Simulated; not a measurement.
**Structures of Cd$_{3}$Te: which is lowest?**

Plane-wave DFT with scalar-relativistic PAW potentials, cutoff 420 eV, Γ-centred meshes chosen by cell and gap, Gaussian smearing with energies taken to zero width. Every cell was relaxed (cell and atoms) in a run of its own, within the symmetry of its start. Functional: PBE.

Relaxed structures (starts from databases or built by putting these elements on another compound's sites):
A. Fm-3m, 4 atoms in the computed cell, a = 7.547 Å; sites (symmetry × multiplicity) Cd -43m × 8 + m-3m × 4, Te m-3m × 4; start: built
B. R-3c, 8 atoms in the computed cell, a = 7.215 Å, c = 14.819 Å; sites (symmetry × multiplicity) Cd .2 × 18, Te -3. × 6; start: built
C. Pm-3m, 4 atoms in the computed cell, a = 4.694 Å; sites (symmetry × multiplicity) Cd 4/mm.m × 3, Te m-3m × 1; start: built
D. Pm-3n, 8 atoms in the computed cell, a = 5.999 Å; sites (symmetry × multiplicity) Cd -4m.2 × 6, Te m-3. × 2; start: built

**Question.** Rank them by energy. Could pressure change the order?

**Answer.**
```csv
structure,group,E − E(lowest) (meV/atom),V (Å³/atom),gap on mesh (eV)
B,R-3c,0.0,27.84,0.00
C,Pm-3m,99,25.86,0.00
A,Fm-3m,100,26.87,0.00
D,Pm-3n,135,26.98,0.00
```

B is lowest, 99 meV/atom under C. C is denser by 1.97 Å³/atom, so pressure favours it: ΔE/ΔV, with ΔE in eV and 1 eV/Å³ = 160.2 GPa, gives about 8 GPa for equal enthalpy if both cells were rigid, a rough figure since the two compress differently. Other structures may lie lower than all of these, and vibrations aren't counted.

Spin-orbit coupling is left out, which matters for the bands of heavy elements.

Run times: 4 timed runs behind this (PBE cell relaxation; inputs of 4 to 8 atoms) needed 24 s to 3.7 min of wall time each, on one thread of various Arm Neoverse and Intel Xeon processors. Launch command: `dft run input.yaml --threads 1 --pin off --max-ram 2560MiB --backend cpu --events-out ev --progress --plain --runs-dir out`. The hosts were shared with other jobs. The program was a development build.
